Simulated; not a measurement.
# Sn started on a Ga site in zincblende GaAs, 64 atoms, charge 0

Method: DFT, PBEsol, PAW, plane waves.

Command:

```sh
dft run in.yaml --threads 8 --pin off --max-ram 118750MiB --runs-dir r --events-out ev --progress --plain --backend cuda --devices 0,
```

The input less its lattice and atoms (starting moments on atoms near the defect: 1 μB in all):

```yaml
crystal:
  symmetry: { detect: false }
kpoints:
  mp_grid: { grid: [1, 1, 1], shift: [0.25, 0.25, 0.25] }
hamiltonian:
  xc: pbesol
magnetization:
  spin_polarized: true
scf:
  occupations: { method: fermi_dirac, width: 0.01 }
relax:
  f_tol: 0.03
  max_steps: 80
  escape_saddle: false
  adjacent_minimum: "off"
output:
  forces: true
  eigenvalues: true
  populations: true
```

Start:

```
Ga Sn As
1.0
    11.32000    0.00000    0.00000
     0.00000   11.32000    0.00000
     0.00000    0.00000   11.32000
Ga Sn As
31 1 32
Direct
  0.00469 0.00081 0.99970
  0.99987 0.00159 0.49988
  0.00156 0.49909 0.99807
  0.00147 0.50221 0.50007
  0.50014 0.00203 0.99729
  0.50160 0.99578 0.50447
  0.50140 0.50182 0.00206
  0.25326 0.24837 0.99773
  0.25070 0.24743 0.49973
  0.24801 0.75079 0.99846
  0.25157 0.75139 0.50141
  0.74958 0.24827 0.99784
  0.75222 0.25092 0.50108
  0.74811 0.74745 0.00020
  0.74984 0.74765 0.49875
  0.24830 0.00011 0.24907
  0.24722 0.99528 0.75132
  0.25335 0.49977 0.24893
  0.25024 0.50067 0.74928
  0.75242 0.00272 0.24795
  0.75164 0.00213 0.74606
  0.75063 0.50193 0.24889
  0.75012 0.49781 0.74996
  0.00065 0.24682 0.24918
  0.00192 0.25220 0.75298
  0.00081 0.75134 0.25133
  0.99962 0.75034 0.75170
  0.50171 0.25026 0.25031
  0.50125 0.24791 0.75316
  0.49882 0.74715 0.25027
  0.49891 0.75092 0.74977
  0.49996 0.49983 0.49862
  0.12654 0.12484 0.12455
  0.12608 0.12668 0.62596
  0.12602 0.62682 0.12443
  0.12825 0.62722 0.62765
  0.62558 0.12913 0.12303
  0.62444 0.12550 0.62440
  0.62644 0.62500 0.12414
  0.62498 0.62612 0.62291
  0.37426 0.37323 0.12287
  0.37619 0.37509 0.62441
  0.37274 0.87604 0.12468
  0.37381 0.87433 0.62565
  0.87531 0.37507 0.12451
  0.87258 0.37346 0.62299
  0.87568 0.87648 0.12372
  0.87650 0.87602 0.62808
  0.37186 0.12348 0.37359
  0.37287 0.12606 0.87733
  0.37670 0.62093 0.37282
  0.37181 0.62512 0.87462
  0.87286 0.12564 0.37314
  0.87717 0.12130 0.87371
  0.87384 0.62636 0.37513
  0.87642 0.62834 0.87584
  0.12582 0.37449 0.37717
  0.12353 0.37359 0.87447
  0.12596 0.87633 0.37405
  0.12616 0.87447 0.87215
  0.62492 0.37290 0.37712
  0.62716 0.37520 0.87576
  0.62273 0.87644 0.37325
  0.62300 0.87580 0.87800
```

Steps:

| step | energy less the first (eV) | largest force component (eV/Å) |
| --- | --- | --- |
| start | 0.000 | 1.554 |
| 1 | -0.984 | 0.203 |
| 2 | -1.021 | 0.047 |
| 3 | -1.023 | 0.013 |

A structure on the way, about -0.98 eV from the start:

```
Ga Sn As
1.0
    11.32000    0.00000    0.00000
     0.00000   11.32000    0.00000
     0.00000    0.00000   11.32000
Ga Sn As
31 1 32
Direct
  0.00105 0.00082 0.00019
  0.99991 0.00031 0.49996
  0.00039 0.49918 0.99963
  0.00102 0.50034 0.49918
  0.49984 0.99966 0.99894
  0.50122 0.99875 0.50049
  0.50077 0.50052 0.00120
  0.25122 0.24830 0.99873
  0.24744 0.24550 0.49674
  0.24927 0.75059 0.99964
  0.24698 0.75387 0.50254
  0.75057 0.24899 0.99945
  0.75485 0.24766 0.50224
  0.74964 0.75000 0.99966
  0.75322 0.75273 0.49665
  0.24922 0.99964 0.24890
  0.24731 0.99787 0.75047
  0.24690 0.49792 0.24578
  0.24680 0.50230 0.75257
  0.75194 0.00059 0.24819
  0.75162 0.00055 0.74880
  0.75450 0.50201 0.24579
  0.75352 0.49674 0.75251
  0.00021 0.24876 0.24887
  0.00077 0.24998 0.75221
  0.99998 0.75170 0.24964
  0.99883 0.75107 0.75097
  0.49850 0.24617 0.24672
  0.50293 0.24628 0.75415
  0.50109 0.75347 0.24650
  0.49729 0.75362 0.75390
  0.49939 0.49900 0.49958
  0.12558 0.12512 0.12473
  0.12475 0.12537 0.62615
  0.12418 0.62682 0.12432
  0.12385 0.62627 0.62606
  0.62641 0.12473 0.12367
  0.62588 0.12428 0.62504
  0.62604 0.62587 0.12448
  0.63351 0.63428 0.63326
  0.37475 0.37439 0.12354
  0.36649 0.36583 0.63430
  0.37392 0.87615 0.12403
  0.37527 0.87655 0.62544
  0.87667 0.37388 0.12393
  0.87702 0.37447 0.62505
  0.87562 0.87543 0.12403
  0.87578 0.87565 0.62555
  0.37524 0.12237 0.37450
  0.37388 0.12381 0.87526
  0.36658 0.63299 0.36572
  0.37472 0.62455 0.87661
  0.87568 0.12433 0.37389
  0.87542 0.12437 0.87534
  0.87666 0.62586 0.37451
  0.87612 0.62640 0.87581
  0.12451 0.37466 0.37448
  0.12466 0.37414 0.87555
  0.12468 0.87631 0.37439
  0.12473 0.87509 0.87531
  0.63439 0.36632 0.36629
  0.62625 0.37540 0.87648
  0.62582 0.87666 0.37370
  0.62655 0.87702 0.87548
```

End:

```xyz
64
Lattice="11.3200 0.0000 0.0000 0.0000 11.3200 0.0000 0.0000 0.0000 11.3200" Properties=species:S:1:pos:R:3 pbc="T T T"
Ga    0.0037    0.0001   11.3182
Ga    0.0007   11.3181    5.6535
Ga    0.0012    5.6547   11.3160
Ga    0.0067    5.6589    5.6570
Ga    5.6584   11.3160   11.3142
Ga    5.6650   11.3194    5.6579
Ga    5.6635    5.6589   11.3200
Ga    2.8314    2.8221   11.3138
Ga    2.8008    2.7935    5.6297
Ga    2.8269    8.4893   11.3162
Ga    2.7980    8.5241    5.6758
Ga    8.4929    2.8223   11.3153
Ga    8.5289    2.7964    5.6752
Ga    8.4946    8.4925   11.3165
Ga    8.5241    8.5205    5.6311
Ga    2.8265   11.3176    2.8193
Ga    2.8230   11.3171    8.4849
Ga    2.7975    5.6330    2.7914
Ga    2.7975    5.6784    8.5181
Ga    8.4951   11.3198    2.8189
Ga    8.4978    0.0009    8.4867
Ga    8.5286    5.6776    2.7898
Ga    8.5257    5.6345    8.5175
Ga    0.0005    2.8239    2.8222
Ga    0.0041    2.8259    8.4939
Ga    0.0016    8.4936    2.8239
Ga   11.3186    8.4930    8.4934
Ga    5.6371    2.7959    2.7964
Ga    5.6801    2.7941    8.5237
Ga    5.6778    8.5246    2.7945
Ga    5.6376    8.5233    8.5248
Sn    5.6661    5.6627    5.6610
As    1.4195    1.4175    1.4127
As    1.4092    1.4096    7.0778
As    1.4093    7.0813    1.4066
As    1.4121    7.0806    7.0767
As    7.0811    1.4082    1.4053
As    7.0813    1.4131    7.0753
As    7.0801    7.0799    1.4094
As    7.1734    7.1726    7.1704
As    4.2488    4.2435    1.4063
As    4.1635    4.1591    7.1603
As    4.2437    9.9161    1.4028
As    4.2495    9.9144    7.0749
As    9.9200    4.2390    1.4027
As    9.9213    4.2451    7.0751
As    9.9116    9.9076    1.4130
As    9.9206    9.9164    7.0795
As    4.2488    1.4050    4.2423
As    4.2431    1.4024    9.9124
As    4.1618    7.1619    4.1587
As    4.2482    7.0748    9.9135
As    9.9200    1.4059    4.2381
As    9.9118    1.4153    9.9057
As    9.9194    7.0749    4.2432
As    9.9191    7.0813    9.9168
As    1.4123    4.2434    4.2418
As    1.4137    4.2428    9.9167
As    1.4111    9.9187    4.2392
As    1.4191    9.9076    9.9057
As    7.1681    4.1621    4.1577
As    7.0799    4.2454    9.9126
As    7.0811    9.9154    4.2417
As    7.0898    9.9196    9.9146
```

The run converged.

Time: 11 s of wall time on one NVIDIA GB300 with 8 processor threads, on a host shared with other runs; peak host memory 2.5 GiB.

Question: How much energy did the relaxation gain, and which atom moved most?

Answer: 1.02 eV in 3 steps, from a start with small random displacements; atom 51 (As) moved 0.18 Å, the median atom 0.04 Å (drift of the whole cell removed).

The moment started at 1 μB and ended at 0.8 μB; no other spin state is shown. The one k point has no symmetry partners, which can distort the end along one axis.
